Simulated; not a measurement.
The elements of this relaxed trial crystal are hidden behind letters.

```
lattice vectors (Å)
   0.0000    4.0341    4.0341
   4.0341    0.0000    4.0341
   4.0341    4.0341    0.0000
fractional positions
X 0.6250 0.6250 0.6250
X 0.1250 0.6250 0.6250
X 0.6250 0.1250 0.6250
X 0.6250 0.6250 0.1250
Z 0.0000 0.0000 0.0000
Z 0.2500 0.2500 0.2500
```

The calculation used DFT PBE, scalar-relativistic, plane waves, PAW. The final run on the 6-atom cell used 420 eV, a Γ-centred 8×8×8 mesh, 0.10 eV smearing and no spin polarisation.

```
Space group                              : Fd-3m (No. 227)
Conventional cell                        : a = 8.068 Å
Volume per atom                          : 21.88 Å³
Density                                  : 2.26 g/cm³
Energy over the elements                 : +0.08 eV/atom
Gap on the 8×8×8 mesh of the 6-atom cell : 0 eV (a metal)
```

Energies are uncorrected and count from the elements' standard states at the same level.

Question: X is a p-block element of period 3 and Z is a p-block element of period 3. Which elements are they?

Answer: X = Al, Z = Cl, so the formula is Al2Cl. Density times volume gives a mean mass of 2.26 × 21.88/1.6605 = 29.8 u per atom, and this set has 29.8 u. Among the elements that the hints allow, noble gases aside, only these give it. Around Al lie 6 Al at 2.85 Å and 6 Cl at 3.34 Å; Cl has 12 Al at 3.34 Å and 4 Cl at 3.49 Å (long against covalent radii, as for large ions).

A structure relaxed within its symmetry needn't be a true minimum. Another cell of Al2Cl relaxed alike, in P-3m1, lies 217 meV/atom lower, so this cell isn't the stable form at this level.

Wall-clock times, where recorded: PBE single point (6 atoms), 1.9 s; PBE cell relaxation (2 runs, 3 to 6 atoms), 18 to 46 s each. They ran on one thread of Intel Xeon at 2.7 GHz. Launch command: `dft run input.yaml --threads 1 --pin off --max-ram 2560MiB --backend cpu --events-out ev --progress --plain --runs-dir out`. The times give a sense of scale, and aren't a controlled comparison. The hosts were shared with other jobs. The program was a development build.
